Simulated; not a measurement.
An ordered 4-atom cell of KAgBr₂ on the rocksalt lattice (R-3m), relaxed with r2SCAN: 6 runs, each a calculation of independent-particle optics. It is trigonal, R-3m (No. 166); conventional cell a = 4.371 Å, c = 21.208 Å, 29.25 Å³ an atom. K is surrounded by 6 Br at 3.24 Å; Ag is surrounded by 6 Br at 2.94 Å; Br is surrounded by 3 Ag at 2.94 Å and 3 K at 3.24 Å. Simulation only: spin-unpolarised, and no claim that this is the phase found in nature.

```yaml
crystal:
  lattice:
    - [2.18561, 1.26186, 7.06935]
    - [-2.18561, 1.26186, 7.06935]
    - [0.00000, -2.52373, 7.06935]
  atoms:
    - { symbol: K, position: [0.00000, 0.00000, 0.00000] }
    - { symbol: Ag, position: [0.50000, 0.50000, 0.50000] }
    - { symbol: Br, position: [0.23773, 0.23773, 0.23773] }
    - { symbol: Br, position: [0.76227, 0.76227, 0.76227] }
```

On meshes this coarse, single peaks can be features of the mesh. No local fields, no excitons; the zone sum runs over the cells of the mesh, and ε∞ includes the bands left out of the spectrum. Up to four peaks are listed, those above 15 % of the tallest and inside the complete range; the four can differ from row to row. Rows marked drawn have settings drawn at random (some not listed).

```
functional  k mesh  broadening (eV)    scissors (eV)  range (eV)  settings  direct gap on the mesh before scissors (eV)  ε∞ xx  ε∞ yy  ε∞ zz  complete up to (eV)  tallest peaks of mean ε₂ (eV)
       PBE   6×6×6              0.1             0.00        0–14    chosen                                         2.37   4.10   4.10   3.90                 14.0            5.50 6.40 7.25 8.00
    r2SCAN   6×6×6              0.1             0.00        0–14    chosen                                         2.95   3.68   3.68   3.53                 14.0            6.05 8.55 8.90 9.35
       LDA   6×6×6              0.1             0.00        0–14    chosen                                         2.06   4.36   4.36   4.14                 14.0            5.25 6.15 7.05 7.80
       PBE   6×6×6              0.1  1.37 (to HSE06)        0–14    chosen                                         2.37   3.61   3.61   3.47                 14.0            6.85 7.75 8.60 9.35
    PBEsol   4×4×4             0.05             0.00        2–20     drawn                                         2.22   4.23   4.23   4.02                 20.0            5.35 7.10 7.90 8.10
```

Question: Estimate from these rows what the further settings give.
```
functional  k mesh  broadening (eV)  scissors (eV)  range (eV)  settings
       LDA   4×4×4             0.03           0.00        2–20     drawn
```

Answer:

| functional | k mesh | broadening (eV) | scissors (eV) | range (eV) | settings | direct gap on the mesh before scissors (eV) | ε∞ xx | ε∞ yy | ε∞ zz | complete up to (eV) | tallest peaks of mean ε₂ (eV) |
| --- | --- | --- | --- | --- | --- | --- | --- | --- | --- | --- | --- |
| LDA | 4×4×4 | 0.03 | 0.00 | 2–20 | drawn | 2.06 | 4.36 | 4.36 | 4.14 | 20.0 | 5.20 6.20 7.00 7.80 |

The fundamental gap is indirect (2.25 eV with PBE on 6×6×6); the table holds the direct one. The two differ by only 0.13 eV.

The runs are scalar-relativistic, without spin-orbit coupling.

Cost: 6 timed runs behind this (inputs of 4 atoms) needed 25 s to 1.7 min of wall time each (median 67 s), on 4 threads of Arm Neoverse V1. Launch command: `dft run input.yaml --threads 4 --pin off --max-ram 3686MiB --backend cpu --events-out ev --progress --plain --runs-dir out`. The hosts were shared, and the program was a development build.
